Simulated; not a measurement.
# Notes on TiO

```xyz
2
Lattice="0.0000 2.4444 2.4444 2.4444 0.0000 2.4444 2.4444 2.4444 0.0000" Properties=species:S:1:pos:R:3 pbc="T T T"
Ti    0.0000    0.0000    0.0000
O     1.2222    1.2222    1.2222
```

Method: PBE, collinear spin; PAW, plane waves to 420 eV, 8×8×8 Γ-centred mesh, gaussian occupations (width 0.0137 eV), atoms fixed.

Magnetic state (reached from a saved solution, and it need not be the lowest): Ti1 up.

**Moments.** Ti1 +0.44 μB of spin moment in Bader basins; net size 0.50 μB a cell.
**Stress.** The pressure is -19.0 GPa (compression positive), so with the atoms held at these fractions the cell would first shrink.
**Charges.** Bader charges in e: Ti +1.45, O -1.44. In the mean Ti gives up most and O takes most. There is one density maximum away from the nuclei.
**Contacts.** Ti–O at 2.12 Å: least valence density 0.48 e/Å³ and ELF 0.17 there. These are pseudo-fields; inside the PAW spheres they differ from the all-electron ones.
**Electronic structure.** It is a metal, with about 2.6 states/eV a cell as the mean within 0.25 eV of the Fermi level, mostly Ti d (85 %).
**Formation energy.** -2.02 eV an atom against the elements' usual phases (free molecules for gases, crystals otherwise, with no correction for O₂ or N₂), so it is bound against them; other compounds may still compete. Relaxing would lower it.

Origin: a known structure type with other elements, at an estimated volume, so it need not be a known compound. Caveats: atoms or cell far from equilibrium.

The run behind this (2 atoms in its input) took 22 s (wall time) on one thread (processor not recorded). The program was a development build.
